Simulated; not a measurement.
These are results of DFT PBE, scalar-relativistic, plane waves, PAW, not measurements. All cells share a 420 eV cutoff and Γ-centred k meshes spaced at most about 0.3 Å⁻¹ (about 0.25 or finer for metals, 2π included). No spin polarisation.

Formation energies are uncorrected and refer to the elements' standard structures at the same level (O₂ as a molecule).

All energies are static (0 K, no zero-point motion). Larger cells and other orderings weren't all tried, so the list isn't exhaustive. The cell is a metal run without spin; a magnetic state may lie lower.

A search for Rb4O gave 6 distinct relaxed structures. Coordination counts Rb atoms around O (those within 1.25 times the shortest such distance or 1.15 times the sum of covalent radii). Cells relaxed within their symmetry can be saddle points.

Task: What is the best candidate for Rb4O?

Result: The one with space group I-43m (No. 217), reached from: SiF4 type (I-43m). It has a = 8.827 Å, 68.8 Å³/atom, no gap on the mesh. Around Rb lie 1 O at 2.56 Å and 3 Rb at 4.17 Å; O has 4 Rb at 2.56 Å. Its energy over the elements is −0.54 eV/atom. A negative formation energy is needed for stability but isn't enough: competing phases decide. An observed structure of this formula, if there is one, may be missing.

```cif
data_structure
_symmetry_space_group_name_H-M 'I-43m'
_symmetry_Int_Tables_number 217
_cell_length_a 8.8269
_cell_length_b 8.8269
_cell_length_c 8.8269
_cell_angle_alpha 90.000
_cell_angle_beta 90.000
_cell_angle_gamma 90.000
_cell_volume 687.74
loop_
_atom_site_label
_atom_site_type_symbol
_atom_site_symmetry_multiplicity
_atom_site_Wyckoff_symbol
_atom_site_fract_x
_atom_site_fract_y
_atom_site_fract_z
_atom_site_occupancy
Rb1 Rb 8 c 0.16720 0.16720 0.16720 1
O1 O 2 a 0.00000 0.00000 0.00000 1
```

Task: How much higher is the I4/mmm structure with 50.5 Å³/atom and coordination O 8 (reached from: LuAg4 type (I4/m), changed on relaxing)?

Result: 119 meV/atom. It has no gap on its mesh.

Task: How much higher is the I4/mmm structure with 68.1 Å³/atom and coordination O 4 (reached from: random cell)?

Result: 100 meV/atom. It has no gap on its mesh.
